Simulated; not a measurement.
AlB₂Sb₃ as one 6-atom ordering on the zincblende lattice, 6 atoms and 54 valence electrons in a cell of about 129 Å³, was run 7 times, each time on 4 threads of Intel(R) Xeon(R) Processor @ 2.50GHz (Skylake/Cascade Lake), on a shared host.

```
                  run  k mesh  irreducible k  cutoff (eV)  plane waves  bands  SCF iterations  wall time  peak host memory (GiB)
      relaxation, PBE   8×8×8             95          420         2593     33              40      110 s                    0.69
   relaxation, r2SCAN   8×8×8             95          500         3281     33              34          ?                       ?
           bands, PBE   8×8×8             95          420         2561     32               7       28 s                    0.63
 single point, r2SCAN   8×8×8             95          500         3281     32               7          ?                       ?
  single point, HSE06   4×4×4             18          420         2561     32              17    5.6 min                     2.6
single point, PBE+SOC   8×8×8             95          420         2561     64               8      110 s                     1.8
   single point, PBE0   4×4×4             18          420         2561     32              20          ?                       ?
```

(1) What time and memory did the runs marked ? need?

## Answers

(1)

| run | wall time | peak host memory (GiB) |
| --- | --- | --- |
| single point, PBE0 | 5.9 min | 2.6 |
| relaxation, r2SCAN | 2.5 min | 0.95 |
| single point, r2SCAN | 36 s | 0.9 |

Only the levels marked +SOC include spin-orbit coupling.
